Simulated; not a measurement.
**Time and memory for NbN**

```yaml
crystal:
  lattice:
    - [2.9670011375, 0.0, 0.0]
    - [-1.4835005688, 2.5694983581, 0.0]
    - [0.0, 0.0, 5.37186]
  atoms:
    - { symbol: Nb, position: [0.3333333333, 0.6666666667, 0.25], spin: 2.0 }
    - { symbol: Nb, position: [0.6666666667, 0.3333333333, 0.75], spin: 2.0 }
    - { symbol: "N", position: [0.0, 0.0, 0.0] }
    - { symbol: "N", position: [0.0, 0.0, 0.5] }
magnetization:
  spin_polarized: true
kpoints:
  mp_grid: { grid: [18, 18, 9] }
scf:
  occupations: { method: fermi_dirac, width: 0.05 }
hamiltonian:
  xc: pbe
  pseudopotentials: { kind: paw }
output:
  forces: true
  stress: true
  populations: true
  efg:
    quadrupole_moments_barn: { Nb: -0.32, "N": 0.02044 }
    contact_densities: true
relax:
  f_tol: 0.02
  max_steps: 60
```

```sh
dft run input.yaml --threads 1 --pin off --max-ram 3072MiB --backend cpu --events-out ev --progress --plain --runs-dir out
```

It runs on 1 thread of AMD EPYC 9R14 (Zen 4) (x86_64; 16 cores open to the job, memory cap 3.0 GiB, no GPU), a shared host with a load of 0.5 a core.

Question: Estimate the wall time and the peak memory.

Answer: About 17 s of wall time (17 s of CPU time) and 0.65 GiB. The run holds 36 valence electrons in 24 bands, about 785 plane waves a k-point and 185 irreducible k-points, and took 11 SCF iterations, over 1 ionic steps. Times on a shared host vary by tens of per cent.
